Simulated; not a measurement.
# GeS2 at a changed volume: Field gradients at the nuclei

The cell is a COD entry, relaxed with PBE at fixed cell and then changed (volume scaled by 1.04, ions relaxed).

Space group Fdd2 (No. 43); a = 11.8134, b = 22.6340, c = 6.9503 Å.

```csv
site,Wyckoff,site symmetry,x,y,z
Ge1,8a,..2,0.0000,0.0000,0.9962
Ge3,16b,1,0.6243,0.8620,0.5112
S7,16b,1,0.5472,0.4253,0.7982
S11,16b,1,0.6603,0.5203,0.1580
S15,16b,1,0.5588,0.3717,0.3124
```

One atom of each set is listed; the run and its k-mesh use a cell of 18 atoms with edges of 11.84, 6.85, 12.77 Å.

Computed with an electronic-structure code: DFT, PBE, plane waves and PAW, scalar-relativistic, 420 eV cutoff, Γ-centred 6×6×6 k-points, Fermi–Dirac smearing 0.02 eV.

V_zz is the principal component of the electric field gradient with the largest magnitude, η = (V_xx − V_yy)/V_zz and C_Q = eQV_zz/h. ν_Q = 3|C_Q|/[2I(2I − 1)].

Ge-73: I = 9/2, Q = -196.0 mb; S-33: I = 3/2, Q = -69.40 mb. Quadrupole moments are those of Pyykkö's year-2017 table.

```tsv
site	atoms	first shell	C_Q (MHz)	η	ν_Q (MHz)
Ge1	2	4 S at 2.25 Å	10.8	0.13	0.448
Ge3	4	4 S at 2.23–2.25 Å	6.14	0.44	0.256
S7	4	2 Ge at 2.25 Å, angle 100°	32.2	0.43	16.1
S11	4	2 Ge at 2.23–2.25 Å, angle 101°	34.0	0.46	17.0
S15	4	2 Ge at 2.24 Å, angle 102°	32.8	0.40	16.4
```

At S7, S11 and S15 V_zz stands upright on the plane of its two bonds (within 4°) in each case.

The database positions were far from equilibrium, so the relaxed structure may not be the compound's real one.

The relaxation (3 steps) took 2 min of wall time (7.7 min of CPU time) and 2.7 GiB at its peak, on 4 threads of Intel Xeon Platinum 8488C (Sapphire Rapids) (x86_64; 16 cores open to the job, memory cap 8.0 GiB, no GPU), a shared host with a load of 0.5 a core.
